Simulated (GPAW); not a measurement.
Runs of GPAW 26.7.0 on CuO. It takes space group P6_3mc (No. 186, hexagonal). Conventional cell: a = 3.288 Å, b = 3.288 Å, c = 5.385 Å, α = 90.00°, β = 90.00°, γ = 120.00°. Cu (site symmetry 3m) is surrounded by 4 O at 2.01 to 2.02 Å. O (site symmetry 3m) is surrounded by 4 Cu at 2.01 to 2.02 Å. Measurements of this composition are mostly on another form, of space group No. 15.

```tsv
level	potentials or basis	eigensolver	pressure (GPa)	largest force (eV/Å)
PW91	PAW data sets generated in the run's folder for this functional, pw	-	-8.6	0.04
vdW-DF-cx	GPAW PAW data sets (gpaw-data 1.2.1), pw	-	-	0.04
revPBE	the program's PAW data sets (release 1.2.1) made for this functional, pw	-	(b)	0.04
r2SCAN	GPAW PAW data sets (gpaw-data 1.2.1), pw	-	-13.2	0.03
PBEsol	PAW data sets generated in the run's folder for this functional, pw	-	(a)	0.04
PBE	GPAW PAW data sets (gpaw-data 1.2.1), pw	-	-7.9	0.04
BLYP	PAW data sets generated in the run's folder for this functional, pw	davidson	-4.8	0.04
LDA	the program's PAW data sets (release 1.2.1) made for this functional, pw	-	-19.5	0.03
```

Alike in all rows: task band structure; no spin polarisation; cell as given; k mesh 6 × 6 × 3; cutoff (eV) 800; smearing fermi-dirac 0.05 eV; the mesh is coarse, so values aren't converged.

**Question.** Estimate the missing entries.

**Answer.** (a) -13.7; (b) -4.4.

Caveats: all runs use coarse meshes; the run has no spin polarisation; with this Cu data set, volumes or pressures lay over 1.5 % or 2 GPa off other programs in two to four cells of ten (some runs); the PAW data sets were made with another functional, which shifts forces and pressure a little (some runs).

Cost: 8 timed runs behind this (inputs of 4 atoms) took 2.2 to 6.6 min of wall time each (median 2.3 min), on one thread of Arm Neoverse V1. Among them: PBE band structure, 2.2 min; LDA band structure, 2.2 min; revPBE band structure, 2.3 min; PW91 band structure, 2.3 min; BLYP band structure, 2.5 min; r2SCAN band structure, 6.6 min. Each time covers all that its run computed. The hosts were shared, so the times are rough.
